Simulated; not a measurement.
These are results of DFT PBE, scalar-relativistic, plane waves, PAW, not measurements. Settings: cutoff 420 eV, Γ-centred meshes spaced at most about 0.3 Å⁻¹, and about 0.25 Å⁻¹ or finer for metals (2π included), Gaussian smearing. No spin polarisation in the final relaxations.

All energies are static (0 K, no zero-point motion). All come from trial cells, and lower structures may exist.

Question: These unrelaxed guesses for Zn3SO2 are each relaxed within their symmetry. Order them by the energy at which they end, lowest first.
A.

```
CELL_PARAMETERS angstrom
3.43143 0.00000 0.00000
-1.71571 2.97170 0.00000
0.00000 0.00000 8.40525
ATOMIC_POSITIONS crystal
Zn 0.00000 0.00000 0.75000
Zn 0.33333 0.66667 0.41667
Zn 0.66667 0.33333 0.08333
S 0.00000 0.00000 0.00000
O 0.33333 0.66667 0.66667
O 0.66667 0.33333 0.33333
```

B.

```
CELL_PARAMETERS angstrom
-1.71571 1.71571 7.27916
1.71571 -1.71571 7.27916
1.71571 1.71571 -7.27916
ATOMIC_POSITIONS crystal
Zn 0.00000 0.00000 0.00000
Zn 0.66667 0.66667 0.00000
Zn 0.33333 0.33333 0.00000
S 0.50000 0.50000 0.00000
O 0.16667 0.16667 0.00000
O 0.83333 0.83333 0.00000
```

Answer: A (ends in P3m1, 0 meV/atom), B (ends in I4/mmm, 225 meV/atom).

With atoms moved at random, P3m1 came back. Other cells relaxed within their symmetry can be saddle points. Some structure types and database cells were kept out of the candidates from the start, so a known form may be missing.

Time and hardware: of two of the runs behind this (PBE cell relaxation; inputs of 6 atoms), the shorter needed 3.2 min of wall time and the longer 4.1 min, on one thread of AMD EPYC (Zen 3). Launch command: `dft run input.yaml --threads 1 --pin off --max-ram 2560MiB --backend cpu --events-out ev --progress --plain --runs-dir out`. The hosts were shared with other jobs. The program was a development build.
